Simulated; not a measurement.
Input and command of a calculation (plane waves; scalar-relativistic PAW potentials unless the input names others):

```yaml
crystal:
  lattice:
    - [3.1716055399, 0.0, 0.0]
    - [-1.5858027699, 2.7466909683, 0.0]
    - [0.0, 0.0, 7.789821066]
  atoms:
    - { symbol: Ti, position: [0.0, 0.0, -0.1250000131] }
    - { symbol: B, position: [0.0, 0.0, 0.3750000131] }
    - { symbol: Ti, position: [0.3333333333, 0.6666666667, 0.2083333203] }
    - { symbol: B, position: [0.3333333333, 0.6666666667, 0.7083333464] }
    - { symbol: Ti, position: [0.6666666667, 0.3333333333, 0.5416666536] }
    - { symbol: B, position: [0.6666666667, 0.3333333333, 1.0416666797] }
basis:
  ecutwfc: 420
kpoints:
  mp_grid: { grid: [21, 21, 14] }
hamiltonian:
  xc: pbesol
scf:
  occupations: { method: gaussian, width: 0.1 }
  max_iter: 75
output:
  forces: true
  eigenvalues: true
  stress: true
total_charge: 0.5
```

```bash
dft run input.yaml --threads 1 --pin off --max-ram 2560MiB --backend cpu --events-out ev --progress --plain --runs-dir out
```

Abridged log:
```
Pseudopotentials: kind: paw
Pseudopotential: Ti, paw, valence charge 12, recommended cutoff 420 eV (normal)
Pseudopotential: B, paw, valence charge 3, recommended cutoff 420 eV (normal)
Functional definition: PBEsol
Crystal: 6 atoms, lattice volume = 67.860 Å³
Basis set: ecut = 420 eV, 1335 PW (Γ), exchange–correlation on 48×48×108 points (8 copies of the dense FFT grid, shifted against one another)
Bands: 29, of which v1, the nominal top of the filled ones, is band 22 counted from 1 (21 counted from 0)
Symmetry: 36 space group operations
Space group: R-3m (ITA 166), of the structure as read, at distance tolerance 4.1e-5 Å
k-points: 606 of 6174
Initial density: superposition of atomic densities (neutral atoms scaled as one to the charged cell's electrons: chi_scale 0, normalization atom), corrected by the library's trained network
Initial wavefunctions: pseudopotential atomic-orbital guess
Functional: x = pbesol(κ = 0.804, μ = 0.12345679), c = pbesol(β = 0.046)
SCF iter   1: F=—  HF=-7888.215883 eV  |F-HF|=—  |Δ(HF+E_count)|=         —  Δρ=4.30e-2  dr2=1.57e0  ethr=1.77e-3  ⟨swp⟩=4.0  Hψ=64947  notcnv=0
SCF iter   2: F=—  HF=-7887.863385 eV  |F-HF|=—  |Δ(HF+E_count)|=   3.52e-1  Δρ=8.01e-3  dr2=6.56e-2  ethr=1.77e-3  ⟨swp⟩=2.7  Hψ=35137  notcnv=0  defer=895
SCF iter   3: F=—  HF=-7887.855345 eV  |F-HF|=—  |Δ(HF+E_count)|=   8.04e-3  Δρ=1.93e-3  dr2=2.36e-3  ethr=1.47e-4  ⟨swp⟩=2.0  Hψ=25284  notcnv=0  defer=895
SCF iter   4: F=—  HF=-7887.858376 eV  |F-HF|=—  |Δ(HF+E_count)|=   3.03e-3  Δρ=5.69e-4  dr2=1.72e-4  ethr=5.31e-6  ⟨swp⟩=2.0  Hψ=31542  notcnv=0  defer=895
SCF iter   5: F=—  HF=-7887.858400 eV  |F-HF|=—  |Δ(HF+E_count)|=   2.44e-5  Δρ=4.47e-5  dr2=7.34e-7  ethr=3.87e-7  ⟨swp⟩=2.4  Hψ=26045  notcnv=0  defer=895
SCF iter   6: F=—  HF=-7887.858393 eV  |F-HF|=—  |Δ(HF+E_count)|=   7.16e-6  Δρ=9.40e-6  dr2=7.19e-8  ethr=2.25e-10  ⟨swp⟩=8.7  Hψ=70272  notcnv=0
SCF iter   7: F=-7887.858393 eV  HF=-7887.858393 eV  |F-HF|=8.19e-12  |Δ(HF+E_count)|=   1.05e-8  Δρ=4.38e-7  dr2=6.97e-11  ethr=1.62e-10  ⟨swp⟩=2.2  Hψ=53843  notcnv=0
SCF 1 converged in 7 iterations: F = -7887.858393 eV  dr2 = 6.97e-11
SCF converged after 7 iterations
Free energy (F): -7887.858393 eV
Harris-Foulkes:  -7887.858393 eV  (|F-HF|=8.19e-12)
Internal energy: -7887.837712 eV  (E = F + TS)
E sigma→0 (E₀):  -7887.848053 eV
Entropy (-TS):   -0.020681 eV (-3.447 meV/atom)
Fermi energy:    12.088828 eV
--- Forces (eV/Å), atoms counted from 1 ---
  atom   1  Ti     0.00000000     0.00000000     0.00000000
  atom   2  B      0.00000000     0.00000000     0.00000000
  atom   3  Ti     0.00000000     0.00000000     0.00000000
  atom   4  B      0.00000000     0.00000000     0.00000000
  atom   5  Ti     0.00000000     0.00000000     0.00000000
  atom   6  B      0.00000000     0.00000000     0.00000000
--- Stress (GPa, compression-positive) ---
       10.658932       0.000000       0.000000
        0.000000      10.658932       0.000000
        0.000000       0.000000      10.530358
  P = ⅓ Tr σ = 10.6161 GPa (106.161 kbar)
```

**Question.** What is wrong with this input?

**Answer.** The fault is a net charge on a solid that should be neutral, 0.5 electrons a cell too few, offset by a uniform background, so that energy and pressure hang on that convention (total_charge: not typed → 0.5, the first being the value of the sound run). Setting it back cures it. The run converged all the same, with a total energy on another zero, pressure 10.62 GPa (with the neutralising background of the charged cell), largest force 0.000 eV/Å, no gap on the mesh, so convergence alone doesn't show that an input is right. A reference run from the same start on usual settings converged with pressure 0.00 GPa, largest force 0.000 eV/Å, no gap on the mesh.

Time: 65 s on 1 thread of Arm Neoverse V2, on a shared host, peak memory 1 GiB.